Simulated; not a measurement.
**Cu started on a Ge site and a Ge vacancy, 9.83 Å apart on the ideal sites in diamond Ge, 63 atoms, charge −1**

All numbers come from an electronic-structure code (PAW, plane waves, no spin–orbit coupling) at the single k point (¼, ¼, ¼) without its symmetry partners. The atoms were relaxed with PBEsol in a fixed cell; other functionals are single points on those atoms unless said otherwise. The valence top and gap of the host come from its small cell on a dense mesh, with the band extrema sought between the mesh points, lined up by the mean potential, PBEsol gap 0.00 eV, r²SCAN gap 0.35 eV. The charge correction uses an assumed dielectric constant of 16.0.

Cell: a = 11.351 Å, b = 11.351 Å, c = 11.351 Å, α = 90.00°, β = 90.00°, γ = 90.00°.

Nearest atoms after relaxation, from the placed atom (for vacancies from the middle of the vacant sites): Ge at 2.30 Å, Ge at 2.33 Å, Ge at 2.34 Å, Ge at 2.36 Å.

Chemical potentials μ are those of reference phases of the elements at zero temperature by the same functional (the usual solids, diamond for C, grey Sn, and the molecules H2, N2, O2, F2, Cl2, Br2 and S8).

```csv
functional,E(defect) − E(host) − Σ nμ + q·E_VBM (eV),monopole (eV),alignment (eV),formation energy at E_F = VBM (eV),moment (μB),"wall time, shared host"
PBEsol,2.96,0.11,0.03,3.10,0 (no spin),42 s on NVIDIA H100 (relaxation)
r²SCAN,4.03,0.11,0.03,4.17,0 (no spin),24 s on NVIDIA H100
```

(1) How does the monopole term follow by hand for this cubic cell?

r²SCAN one-electron levels near the gap (the ten most localised at most), from the host's valence top, not corrected for the charge's images:

```tsv
level (eV)	spin	filling	atoms sharing it	element of the atom with most weight
0.01	both	0.00	36.6	spread
0.05	both	0.00	35.7	spread
0.58	both	0.00	61.2	spread
```

The charge may sit partly in a band of the host, at the cell's one k point and not at the band edge; then the formation energy is too high and the charge correction doesn't apply as it stands.

The runs had no spin polarisation though PBEsol leaves holes or close levels at the Fermi level; a state of higher spin may be lower.

One k point and a cell of this size can leave errors of several tenths of an eV in such numbers.

Results:

(1) q²·α·e²/(4πε₀)/(2εL) with the Madelung constant α = 2.837 and e²/4πε₀ = 14.40 eV·Å: 1 × 2.837 × 14.40 / (2 × 16.0 × 11.351) = 0.11 eV.
